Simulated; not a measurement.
A crystal relaxed with r2SCAN has space group P4/mmm (No. 123) and a = 4.308 Å, c = 6.115 Å.

```
atom  site       x       y       z
  Sn    1a  0.0000  0.0000  0.0000
  Se    1b  0.0000  0.0000  0.5000
  Xx    1d  0.5000  0.5000  0.5000
  Se    1c  0.5000  0.5000  0.0000
```

With r2SCAN the gap is 0.06 eV and direct, at R. (With 0.02 eV of smearing so small a gap leaves both edges partly filled, and it could close between the points sampled.) The HSE06 gap is direct at R: 0.09 eV. Meshes: r2SCAN 6×6×4, HSE06 4×4×4.

Task: Which element is Xx?
A. Ge
B. Pb
C. C
D. Si

Result: B. Xx is Pb: SnPbSe2 as one 4-atom ordering (P4/mmm) on the rocksalt lattice. Around Sn lie 6 Se at 3.05–3.06 Å; around Se lie 4 Pb at 3.05 Å and 2 Sn at 3.06 Å; around Pb lie 6 Se at 3.05–3.06 Å; around Se lie 4 Sn at 3.05 Å and 2 Pb at 3.06 Å.

Note: simulated data, non-magnetic, for a generated structure that need not be the stable one.

Spin-orbit coupling is left out; in compounds of Pb, Bi, Tl or Hg it can lower a gap by up to about 1 eV, split its edges or invert the bands.

The meshes of the hybrids are coarse, so their gaps aren't converged to the digits shown.

Cost: 5 timed runs behind this (inputs of 4 atoms) took 23 s to 6.6 min of wall time each (median 61 s), on 2 threads of AMD EPYC 7571. For example: r2SCAN single point, 24 s; r2SCAN relaxation, 77 s; HSE06 single point, 6.6 min. This isn't a like-for-like benchmark. The hosts were shared, and the program was a development build.
